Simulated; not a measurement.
The cell is an ordered 4-atom cell of SiGe on the diamond lattice (Pmma); cell and atoms were relaxed with r2SCAN. Space group Pmma (No. 51), orthorhombic; a = 3.925 Å, b = 3.931 Å, c = 5.537 Å in the conventional setting, 21.36 Å³ an atom. Si is surrounded by 2 Si at 2.37 Å and 2 Ge at 2.40 Å; Ge is surrounded by 2 Si at 2.40 Å and 2 Ge at 2.44 Å.

```cif
data_structure
_symmetry_space_group_name_H-M 'Pmma'
_symmetry_Int_Tables_number 51
_cell_length_a 3.9253
_cell_length_b 3.9306
_cell_length_c 5.5369
_cell_angle_alpha 90.000
_cell_angle_beta 90.000
_cell_angle_gamma 90.000
_cell_volume 85.43
loop_
_atom_site_label
_atom_site_type_symbol
_atom_site_symmetry_multiplicity
_atom_site_Wyckoff_symbol
_atom_site_fract_x
_atom_site_fract_y
_atom_site_fract_z
_atom_site_occupancy
Si1 Si 2 e 0.75000 0.00000 0.87999 1
Ge1 Ge 2 f 0.25000 0.50000 0.36938 1
```

4 runs of a plane-wave code on this cell differ in the functional (and in the settings that go with it). Levels are in eV from each run's valence top; v1 is the last filled band, c1 the first empty one.

Run A, mean stress 0.0 GPa (compression positive):
```tsv
point	v4	v3	v2	v1	c1	c2
Γ	-3.20	-0.11	-0.06	0.00	0.79	0.99
X	-3.98	-3.98	-1.57	-1.57	2.47	2.47
S	-3.21	-3.21	-3.09	-3.09	0.61	0.61
Y	-4.07	-3.91	-1.84	-1.27	2.13	2.85
Z	-2.38	-2.16	-2.11	-1.85	0.92	1.45
U	-1.46	-1.46	-1.40	-1.40	1.11	1.11
```

Run B, mean stress +0.1 GPa (compression positive):
```tsv
point	v4	v3	v2	v1	c1	c2
Γ	-3.39	-0.07	-0.05	0.00	1.83	1.97
X	-4.22	-4.22	-1.66	-1.66	3.59	3.59
S	-3.40	-3.40	-3.22	-3.22	1.60	1.60
Y	-4.31	-4.16	-1.97	-1.31	3.25	3.97
Z	-2.54	-2.29	-2.22	-1.92	2.00	2.47
U	-1.53	-1.53	-1.44	-1.44	2.12	2.12
```

Run C, mean stress +0.3 GPa (compression positive):
```tsv
point	v4	v3	v2	v1	c1	c2
Γ	-3.33	-0.07	-0.07	0.00	1.17	1.32
X	-4.13	-4.13	-1.62	-1.62	2.91	2.91
S	-3.35	-3.35	-3.18	-3.18	0.96	0.96
Y	-4.22	-4.07	-1.93	-1.28	2.58	3.29
Z	-2.49	-2.24	-2.17	-1.88	1.34	1.82
U	-1.50	-1.50	-1.43	-1.43	1.48	1.48
```

Run D, mean stress +2.2 GPa (compression positive):
```tsv
point	v4	v3	v2	v1	c1	c2
Γ	-3.04	-0.11	-0.06	0.00	0.58	0.77
X	-3.83	-3.83	-1.49	-1.49	2.19	2.19
S	-3.06	-3.06	-2.93	-2.93	0.41	0.41
Y	-3.91	-3.76	-1.76	-1.19	1.86	2.55
Z	-2.27	-2.07	-2.00	-1.75	0.73	1.24
U	-1.38	-1.38	-1.33	-1.33	0.80	0.80
```

Question: Match the runs to PBE, r2SCAN, HSE06, PBE0.

Answer: A is r2SCAN, B is PBE0, C is HSE06, D is PBE. In order of the gap: PBE 0.37, r2SCAN 0.61, HSE06 0.96, PBE0 1.60 eV.

Values at 0 K without nuclear motion; spin polarisation is off, and the phase may be a hypothetical one.

The runs are scalar-relativistic, without spin-orbit coupling.

The stress of a hybrid is loosely converged in these runs.

The meshes of the hybrids are coarse, so their gaps aren't converged to the digits shown.

Wall-clock times with 4 atoms in the input: PBE band structure, 13 s; r2SCAN single point, 23 s; PBE relaxation, 35 s; r2SCAN relaxation, 62 s; HSE06 single point, 2.7 min; PBE0 single point, 2.7 min. They ran on 2 threads of Arm Neoverse N1. Launch command: `dft run input.yaml --threads 2 --pin off --max-ram 2211MiB --backend cpu --events-out ev --progress --plain --runs-dir out`. This isn't a like-for-like benchmark. The hosts were shared with other jobs. The program was a development build.
